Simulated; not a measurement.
This CrSi₈Mo₃ structure is the end of a relaxation. The cell was found from a structure generator's guess, not taken from experiment.

These are results of an electronic-structure code, DFT PBE, scalar-relativistic, plane waves, PAW, not measurements. Cutoff 420 eV, Γ-centred mesh, Gaussian smearing, no spin polarisation.

```
CELL_PARAMETERS angstrom
4.50967 0.00000 0.00000
0.00000 4.50967 0.00000
0.00000 0.00000 7.79690
ATOMIC_POSITIONS crystal
Cr 0.50000 0.50000 0.50000
Si 0.00000 0.50000 0.66155
Si 0.00000 0.00000 0.16578
Si 0.50000 0.50000 0.17030
Si 0.50000 0.00000 0.66155
Si 0.00000 0.50000 0.33845
Si 0.00000 0.00000 0.83422
Si 0.50000 0.50000 0.82970
Si 0.50000 0.00000 0.33845
Mo 0.00000 0.50000 0.00000
Mo 0.00000 0.00000 0.50000
Mo 0.50000 0.00000 0.00000
```

Formation energies are uncorrected and refer to the elements' standard structures at the same level.

Question: Find its symmetry and describe it.

Answer: P4/mmm (No. 123). Conventional cell: a = 4.510 Å, c = 7.797 Å. Around Cr lie 10 Si at 2.57–2.58 Å and 4 Mo at 3.19 Å; Si on a site of symmetry 2mm has 5 Si at 2.52–2.63 Å, 2 Cr at 2.58 Å, 3 Mo at 2.58–2.64 Å and 4 Si at 3.19 Å; Si on a site of symmetry 4mm is surrounded by 5 Si at 2.59–2.63 Å, 5 Mo at 2.60–2.61 Å and 4 Si at 3.19 Å; Mo on a site of symmetry mmm is surrounded by 10 Si at 2.60–2.64 Å and 4 Mo at 3.19 Å; 2 more sites not described.

Question: What is its formation energy per atom?

Answer: −0.44 eV/atom. Whether it is stable depends on the other phases of the system, which aren't compared here.

Question: Is it a metal?

Answer: Yes, bands cross the Fermi level on the 8×8×6 mesh, though with few states there, as in a semimetal.

The last run used an 8×8×6 mesh (in the run's order of axes) for its 12-atom cell and Gaussian smearing of 0.10 eV. Trial moments died out on the coarse mesh, so the last step has no spin; another magnetic start might hold. Symmetry constrained the relaxation, so the result can be a saddle point.

Wall times with 12 atoms in the input, where recorded: PBE single point, 34 s; PBE cell relaxation (2 runs), 1.8 to 2 min each. They ran on one thread of Intel Xeon Platinum 8488C (Sapphire Rapids). Launch command: `dft run input.yaml --threads 1 --pin off --max-ram 2560MiB --backend cpu --events-out ev --progress --plain --runs-dir out`. This isn't a like-for-like benchmark. The hosts were shared, so the times are rough. The program was a development build.
